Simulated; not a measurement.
**Energy, volume and coordination in Si5Mo2**

Theory: DFT PBE, scalar-relativistic, plane waves, PAW. All cells share a 420 eV cutoff and Γ-centred k meshes spaced about 0.3 Å⁻¹ or finer (0.25 for metals, 2π included). No spin polarisation.

Temperature and zero-point effects are left out. Rows are sorted by volume; energies count from the lowest form computed. Coordination counts Si atoms around Mo (those within 1.25 times the shortest such distance or 1.15 times the sum of covalent radii, 1.27 where that leaves under three; a plus sign parts nearer from farther groups).

```csv
row,form,source,atoms,coordination,V (Å³/atom),gap on mesh (eV),ΔE (meV/atom)
1,P6/mmm,invented,7,Mo 6+6,14.1,0,154
2,R-3m,invented,7,Mo 13,14.2,0,?
3,P-3m1,invented,7,Mo 3+6,14.6,0,121
4,I4/mmm,invented,7,Mo 8,15.0,0,89
5,C2/m,invented,7,Mo 8,15.6,0,25
6,Amm2,invented,7,Mo 9,15.9,0,0
```

The cell of row 2:

```yaml
crystal:
  lattice:
    - [2.06485, 1.19214, 6.74132]
    - [-2.06485, 1.19214, 6.74132]
    - [0.00000, -2.38428, 6.74132]
  atoms:
    - { symbol: Si, position: [0.20327, 0.20327, 0.20327] }
    - { symbol: Si, position: [0.79673, 0.79673, 0.79673] }
    - { symbol: Si, position: [0.32555, 0.32555, 0.32555] }
    - { symbol: Si, position: [0.67445, 0.67445, 0.67445] }
    - { symbol: Si, position: [0.50000, 0.50000, 0.50000] }
    - { symbol: Mo, position: [0.06917, 0.06917, 0.06917] }
    - { symbol: Mo, position: [0.93083, 0.93083, 0.93083] }
```

Question: How far above the lowest form does the open row lie?

Answer: 113 meV/atom, which puts it above row 4 and below row 3. Counting Si atoms around Mo, row 2 has Mo 13 and the lowest form (row 6) has Mo 9. Row 2 holds Si–Si bonds in all directions (shortest 2.40 Å); the lowest form (row 6) holds Si–Si nets (shortest 2.32 Å).

An observed structure of this formula, if there is one, may be missing.

For metals, differences of a few meV/atom aren't resolved. Even the lowest of the cells shown lies +0.19 eV/atom against the elements. Cells relaxed within their symmetry can be saddle points. Some candidate types were left out of the draw beforehand, so a known form may be missing.

Energy generally falls as the cells expand, but row 2 breaks the order: it is denser than row 3 yet lies lower. The Si count around Mo explains little, since rows 3 and 6 both have nine neighbours and differ by 121 meV/atom. What probably matters more is how well each framework reconciles directional Si–Si bonding with Mo d–Si p hybridisation. Dense packing can give Mo many Si neighbours while forcing silicon into unfavourable bond angles, and the roomier cells may relieve that conflict.

Low density is not a general route to stability in molybdenum silicides, however. The well-known disilicide is compact, with Mo highly coordinated by Si, and forms exothermically from the elements. The unfavourable energies here therefore point to poorly suited atomic arrangements rather than to intrinsically weak Mo–Si bonding. Even the best of these cells should be unstable towards the disilicide and silicon, so the ranking identifies the least unfavourable candidate, not a likely ground state at this composition.

Time and hardware: 12 of the runs behind this (inputs of 7 atoms; 2 unconverged or failed) lasted 26 s to 3.5 min of wall time each (median 61 s), on one thread of Arm Neoverse V2. Launch command: `dft run input.yaml --threads 1 --pin off --max-ram 2560MiB --backend cpu --events-out ev --progress --plain --runs-dir out`. The hosts were shared, and the program was a development build.
